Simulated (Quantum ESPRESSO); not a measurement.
Runs of Quantum ESPRESSO 7.5 on Ni2C. The cell holds a slab with vacuum, 6 atoms: a = 2.492 Å, b = 2.492 Å, c = 27.102 Å, α = 90.00°, β = 90.00°, γ = 120.00°. The cell was built by a generator and needn't be a form met in nature.

```csv
level,potentials or basis,cutoff (eV),form of the LDA correlation,gap on the mesh (eV),moment (μB),largest force (eV/Å)
optB86b-vdW,SSSP 1.3 efficiency PBE,748,-,none,2.91,0.40
LDA,PseudoDojo 0.4.1 SR LDA standard,1333,PW92,none,2.71,0.78
vdW-DF-cx,SSSP 1.3 efficiency PBE,748,-,none,(a),0.50
rev-vdW-DF2,SSSP 1.3 efficiency PBE,748,-,none,2.89,0.37
PBE+D3(BJ),SSSP 1.3 efficiency PBE,748,-,none,(c),(b)
```

Alike in all rows: task single point; spin collinear, ferromagnetic start; cell as given; k mesh 10 × 10 × 1; smearing cold 0.15 eV.

Q: Fill in the values left out.

A: (a) 2.96; (b) 0.28; (c) 2.99.

Caveats: the potentials were made for another functional, which shifts forces and pressure (some runs).

A gap of «none» marks a metal or a gap under the smearing width.

Cost: 5 timed runs behind this (inputs of 6 atoms) took 9.9 to 20 min of wall time each (median 14 min), on one thread of various AMD EPYC and Intel Xeon processors. For example: LDA single point, 9.9 min; PBE+D3(BJ) single point, 20 min. This isn't a like-for-like benchmark. The hosts were shared with other jobs, which can slow a run.
